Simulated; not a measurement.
Input and command of a plane-wave DFT calculation:

```yaml
crystal:
  lattice:
    - [5.3169083956, 0.0, 0.0]
    - [-2.6584541978, 4.6045777402, 0.0]
    - [0.0, 0.0, 8.7239914283]
  atoms:
    - { symbol: "Y", position: [0.0, 0.0, 0.25] }
    - { symbol: "Y", position: [0.0, 0.0, 0.75] }
    - { symbol: "Y", position: [0.3333333333, 0.6666666667, 0.5536907559] }
    - { symbol: "Y", position: [0.6666666667, 0.3333333333, 0.0536907559] }
    - { symbol: "Y", position: [0.3333333333, 0.6666666667, 0.9463092441] }
    - { symbol: "Y", position: [0.6666666667, 0.3333333333, 0.4463092441] }
    - { symbol: Rh, position: [0.3333333333, 0.6666666667, 0.25] }
    - { symbol: Rh, position: [0.6666666667, 0.3333333333, 0.75] }
basis:
  ecutwfc: 420
kpoints:
  mp_grid: { grid: [12, 12, 6] }
hamiltonian:
  xc: pbe
scf:
  occupations: { method: gaussian, width: 0.1 }
output:
  forces: true
  stress: true
  eigenvalues: true
relax:
  adjacent_minimum: "off"
  f_tol: 0.01
  max_steps: 80
  cell: { stress_tol: 0.05 }
```

```bash
dft run input.yaml --threads 1 --pin off --max-ram 2560MiB --backend cpu --events-out ev --progress --plain --runs-dir out
```

Processor: Intel(R) Xeon(R) Platinum 8375C CPU @ 2.90GHz (Ice Lake), 1 thread, on a host shared with other jobs.

Task: Estimate time, memory and problem size.

Result: About 3.9 min on 1 thread of Intel(R) Xeon(R) Platinum 8375C CPU @ 2.90GHz (Ice Lake), with other jobs on the host, peak memory 0.96 GiB. It solves 60 bands at 76 k points (the mesh reduced by the symmetry that the task leaves, which can be less than the crystal's) with about 4199 plane waves (on the last cell), in 41 SCF iterations over 6 ionic steps.
